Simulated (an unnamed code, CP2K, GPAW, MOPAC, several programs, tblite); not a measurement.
**Many methods on one cell: CsH (zincblende)**

Zincblende CsH, relaxed with r2SCAN in the unnamed code, was computed with several methods. Space group F-43m (No. 216), cubic; a = 6.990 Å in the conventional setting, 42.70 Å³ an atom. Cs is surrounded by 4 H at 3.03 Å; H is surrounded by 4 Cs at 3.03 Å. Values at 0 K without nuclear motion; spin polarisation is off, and the phase may be a hypothetical one.

```
Cs H
1.0
     0.00000    3.49517    3.49517
     3.49517    0.00000    3.49517
     3.49517    3.49517    0.00000
Cs H
1 1
Direct
  0.00000 0.00000 0.00000
  0.25000 0.25000 0.25000
```

Gaps and times are for a single point on this cell; volume and bulk modulus come from each method's own relaxation or energy curve at fixed shape. Times are rough, from shared hosts (Arm Neoverse V2), and each method has its own mesh and cell size. GFN1-xTB (tblite): levels, charges or heat of formation failed a check of plausibility, so no values are given. PM6 (MOPAC), PM7 (MOPAC), GFN1-xTB (tblite), GFN2-xTB (tblite) treat a cluster of cells at its zone centre, which samples few k points: where these miss a band edge, the gap comes out too large for that reason alone. Gaps from k meshes are read at a limited set of points (mesh, symmetry points, PBE's band edges), so each method's own least gap may be somewhat smaller. xTB and the PM methods were fitted mostly to molecules, and can miss a solid's gap by electronvolts. Minimal bases can be far off for gaps. PBE/DZVP lies far from plane-wave PBE here, an effect of basis or sampling. GLLB-SC's gap includes the derivative discontinuity. d marks a direct gap, i an indirect one (no mark: not told apart), a dash a value that wasn't computed or didn't pass its checks.

```
                              method              kind  gap (eV)  own volume (Å³/atom)  bulk modulus (GPa)  atoms computed  processor time
light PBE (260 eV and a coarse mesh)  light plane-wave    2.93 i                     –                   –               2          0.56 s
                         PM7 (MOPAC)    semi-empirical      8.27                     –                   –              64               –
                         PM6 (MOPAC)    semi-empirical      5.71                     –                   –              64               –
                   GFN1-xTB (tblite)     tight binding         –                     –                   –              64               –
                                 PBE         semilocal    2.87 i                 42.70                   6               2             2 s
                   GFN2-xTB (tblite)     tight binding      4.32                     –                   –              64               –
                              r2SCAN         semilocal    3.14 i                 42.70                   6               2             5 s
                      PBE/SZV (CP2K)       small basis    3.64 i                     –                   –               2               –
                      GLLB-SC (GPAW)   model potential      7.08                     –                   –               2               –
                     PBE/DZVP (CP2K)       small basis    2.36 d                 39.05                   9               2               –
              PBE/single zeta (GPAW)       small basis    2.93 i                     –                   –               2               –
```

Against r2SCAN (3.14 eV) and with closed or daggered gaps left aside, the nearest gap at the points sampled is that of light PBE (260 eV and a coarse mesh) (-0.21 eV) and the farthest that of PM7 (MOPAC) (+5.13 eV). r2SCAN is only a yardstick of convenience: semilocal gaps usually lie below measured ones, which GLLB-SC and hybrids aim to mend.

Volumes against r2SCAN's: PBE 0.0 %, PBE/DZVP (CP2K) -8.5 %.

The runs are scalar-relativistic, without spin-orbit coupling.
